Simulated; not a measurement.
**Trial structures of La6N: starts and ends**

Theory: DFT PBE, scalar-relativistic, plane waves, PAW. All cells share a 420 eV cutoff and Γ-centred k meshes spaced about 0.3 Å⁻¹ or finer (0.25 for metals, 2π included). No spin polarisation in the final relaxations.

Each guess was relaxed in cell and atoms at zero pressure, within the symmetry of its start. All energies are static (0 K, no zero-point motion). Coordination counts La atoms around N (those within 1.25 times the shortest such distance or 1.15 times the sum of covalent radii; a plus sign parts nearer from farther groups).

```csv
guess,made from,start group,V start (Å³/atom),end group,V end (Å³/atom),coordination at the end,gap on mesh (eV),E over the lowest end (meV/atom)
1,a cell proposed by chemical analogy,P-31c,26.7,?,?,?,?,?
2,a cell proposed by chemical analogy,P-3m1,26.7,P-3m1,32.3,N 6,0,0
3,a cell proposed by chemical analogy,R-3,26.7,R-3,33.4,N 6,0,28
4,Ti6O type,P-31m,32.0,P-31m,33.4,N 6,0,32
5,a cell proposed by chemical analogy,P4/mmm,26.8,P4/mmm,32.1,N 2+4,0,12
```

Guess 1 as it starts:

```cif
data_structure
_symmetry_space_group_name_H-M 'P-31c'
_symmetry_Int_Tables_number 163
_cell_length_a 6.4000
_cell_length_b 6.4000
_cell_length_c 10.5400
_cell_angle_alpha 90.000
_cell_angle_beta 90.000
_cell_angle_gamma 120.000
_cell_volume 373.88
loop_
_atom_site_label
_atom_site_type_symbol
_atom_site_symmetry_multiplicity
_atom_site_Wyckoff_symbol
_atom_site_fract_x
_atom_site_fract_y
_atom_site_fract_z
_atom_site_occupancy
La1 La 12 i 0.66667 0.66663 0.62500 1
N1 N 2 c 0.66667 0.33333 0.75000 1
```

Question: Fill in the missing row: what does this guess relax into, and where does it rank?

Answer: It ends in space group P-31c (No. 163), with a = 6.592 Å, c = 12.398 Å, 33.3 Å³/atom and no gap; its coordination is N 6. It lies 29 meV/atom over the lowest end, within the noise of guess 3 and within the noise of guess 4. Counting La atoms around N, this end and the lowest (guess 2) both have N 6.

```yaml
crystal:
  lattice:
    - [6.59173, 0.00000, 0.00000]
    - [-3.29586, 5.70860, 0.00000]
    - [0.00000, 0.00000, 12.39788]
  atoms:
    - { symbol: La, position: [0.66728, 0.65028, 0.63475] }
    - { symbol: La, position: [0.98301, 0.65028, 0.86525] }
    - { symbol: La, position: [0.98301, 0.33272, 0.63475] }
    - { symbol: La, position: [0.34972, 0.33272, 0.86525] }
    - { symbol: La, position: [0.34972, 0.01699, 0.63475] }
    - { symbol: La, position: [0.66728, 0.01699, 0.86525] }
    - { symbol: La, position: [0.33272, 0.98301, 0.13475] }
    - { symbol: La, position: [0.01699, 0.66728, 0.36525] }
    - { symbol: La, position: [0.65028, 0.98301, 0.36525] }
    - { symbol: La, position: [0.01699, 0.34972, 0.13475] }
    - { symbol: La, position: [0.65028, 0.66728, 0.13475] }
    - { symbol: La, position: [0.33272, 0.34972, 0.36525] }
    - { symbol: N, position: [0.66667, 0.33333, 0.75000] }
    - { symbol: N, position: [0.33333, 0.66667, 0.25000] }
```

Energies over the elements count from the elements' standard structures at the same level (N₂ as a molecule), with no fitted energy shifts.

Question: Is the lowest end bound against the elements?

Answer: Yes: its formation energy is −0.37 eV/atom. Whether it is stable depends on the other phases of the system, which aren't compared here.

For metals, differences of a few meV/atom aren't resolved. A magnetic state wasn't ruled out in cells without spin, among them P-3m1, P4/mmm, R-3, P-31c, P-31m. With atoms moved at random, P-3m1 and P4/mmm came back. Without a clear test, and held by symmetry: R-3, P-31c and P-31m. A lower structure may well exist outside this small set. Some candidate types were left out of the draw beforehand, so a known form may be missing.

Time and hardware: 10 of the runs behind this (PBE cell relaxation; inputs of 7 to 14 atoms) took 69 s to 15 min of wall time each (median 3.6 min), on one thread of Intel Xeon at 2.5 GHz (Skylake/Cascade Lake). Launch command: `dft run input.yaml --threads 1 --pin off --max-ram 2560MiB --backend cpu --events-out ev --progress --plain --runs-dir out`. The hosts were shared with other jobs. The program was a development build.
